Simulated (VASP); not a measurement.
A run of VASP 6.6.1:

The input INCAR:

```
SYSTEM = YN
PREC     = Accurate       ! precision mode
ENCUT    = 700            ! plane-wave cutoff, eV
EDIFF    = 1E-6           ! SCF threshold, eV
ISMEAR   = 0              ! smearing method
SIGMA    = 0.03           ! smearing width, eV
LREAL    = .FALSE.        ! projectors in reciprocal space
LASPH    = .TRUE.         ! aspherical terms in the spheres
NELM     = 100            ! most SCF steps
ALGO     = Normal         ! electronic algorithm
ISIF     = 2              ! what is computed and relaxed
LWAVE    = .FALSE.        ! write WAVECAR
LCHARG   = .TRUE.         ! write CHGCAR
LDIPOL   = .TRUE.       
IDIPOL   = 3            
DIPOL    = 0.5 0.5 0.500
GGA      = PE             ! functional
LVHAR    = .TRUE.       
LVACPOTAV= .TRUE.       
KPAR     = 2
```

Contents of KPOINTS:

```
regular mesh
0
G
  7 7 1
  0 0 0
```

Contents of POSCAR:

```
YN                                      
1.0
    3.4672556800      0.0000000000      0.0000000000
    0.0000000000      3.4672556800      0.0000000000
    0.0000000000      0.0000000000     21.3551600000
  Y               N             
     4     4
Direct
     0.0000000000000000    1.0000000000000000    0.3307017473923441
     0.5000000000000000    0.5000000000000000    0.4424363724329293
     0.0000000000000000    0.0000000000000000    0.5575636275670708
     0.5000000000000000    0.5000000000000000    0.6692982526076560
     0.5000000000000000    0.5000000000000000    0.3326297281287994
     1.0000000000000000    0.0000000000000000    0.4411633698028302
     0.5000000000000000    0.5000000000000000    0.5588366301971699
     0.0000000000000000    0.0000000000000000    0.6673702718712007
```

Potentials or basis: VASP PAW PBE potentials, release 64 (Y_sv, N).

Command:

```sh
$ cat potpaw_PBE.64/Y_sv/POTCAR potpaw_PBE.64/N/POTCAR > POTCAR
$ mpirun -np 2 vasp_std > vasp.out
```

Hardware: 2 MPI ranks on Intel(R) Xeon(R) Platinum 8375C CPU @ 2.90GHz (Ice Lake), with other jobs on the host.

Problem. Estimate the wall time of this run.

Solution. Wall time 2.6 min on 2 MPI ranks on Intel(R) Xeon(R) Platinum 8375C CPU @ 2.90GHz (Ice Lake) (shared host), peak memory 0.49 GiB a rank. Counts: scf iterations 28, k points 10.
